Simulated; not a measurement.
Level of theory: DFT PBE, scalar-relativistic, plane waves, PAW, and for the lanthanide a 4f-in-core norm-conserving potential. All cells share a 630 eV cutoff and Γ-centred k meshes spaced about 0.3 Å⁻¹ or finer (0.25 for metals, 2π included). No spin polarisation.

All energies are static (0 K, no zero-point motion).

Two forms of DyAgH₂ were relaxed alike.

1. Space group P4/mmm (No. 123), tetragonal, a = 3.945 Å, c = 3.234 Å. Dy has 8 H at 2.55 Å, 8 Ag at 3.22 Å and 2 Dy at 3.23 Å; Ag has 4 H at 1.97 Å, 8 Dy at 3.22 Å and 2 Ag at 3.23 Å; H is surrounded by 2 Ag at 1.97 Å and 4 Dy at 2.55 Å.

2. Space group P4/nmm (No. 129), tetragonal, a = 3.780 Å, c = 7.613 Å. Around Dy lie 5 H at 2.22–2.29 Å, 4 H at 2.67 Å and 4 Ag at 3.26 Å; Ag is surrounded by 4 Ag at 2.67 Å, 4 Dy at 3.26 Å and 4 H at 3.27 Å; H on a site of symmetry 4mm is surrounded by 4 H at 2.20 Å, 1 Dy at 2.29 Å and 4 Dy at 2.67 Å; H on a site of symmetry -4m2 has 4 H at 2.20 Å, 4 Dy at 2.22 Å and 4 H at 2.67 Å.

**Question.** Which form is favoured at zero pressure, and by what margin per atom?

**Answer.** Cell 2 is lower, by 23 meV/atom. Cell 1 has space group P4/mmm (No. 123), 12.6 Å³/atom and no gap on its mesh; cell 2 has space group P4/nmm (No. 129), 13.6 Å³/atom and no gap. Counting H atoms around Ag and Dy (those within 1.25 times the shortest such distance or 1.15 times the sum of covalent radii, 1.27 where that leaves under three; a plus sign parts nearer from farther groups; the shortest distance is added where it exceeds 1.18 times the sum of covalent radii), cell 1 has Dy 8, Ag 4 and cell 2 has Dy 5+4, Ag 4+2 from 3.3 Å. The lower one is the more open, so pressure narrows the difference. Both come from trial cells of a structure search, whose lowest cell (I4_1/amd, 13.1 Å³/atom) lies 94 meV/atom below the lower of the two.

For metals, differences of a few meV/atom aren't resolved. With hydrogen, zero-point motion can shift such differences by 10 meV/atom or more. Cells relaxed within their symmetry can be saddle points. Some types were kept out of the candidates beforehand, so the set may lack a known form.

The lanthanide is trivalent by construction, without f bands, f moments or other valences.

Cost: 3 of the runs behind this (PBE cell relaxation; inputs of 4 to 8 atoms) took 58 s to 3.2 min of wall time each, on one thread of Arm Neoverse V2. Launch command: `dft run input.yaml --threads 1 --pin off --max-ram 2816MiB --backend cpu --events-out ev --progress --plain --runs-dir out`. The hosts were shared, so the times are rough. The program was a development build.
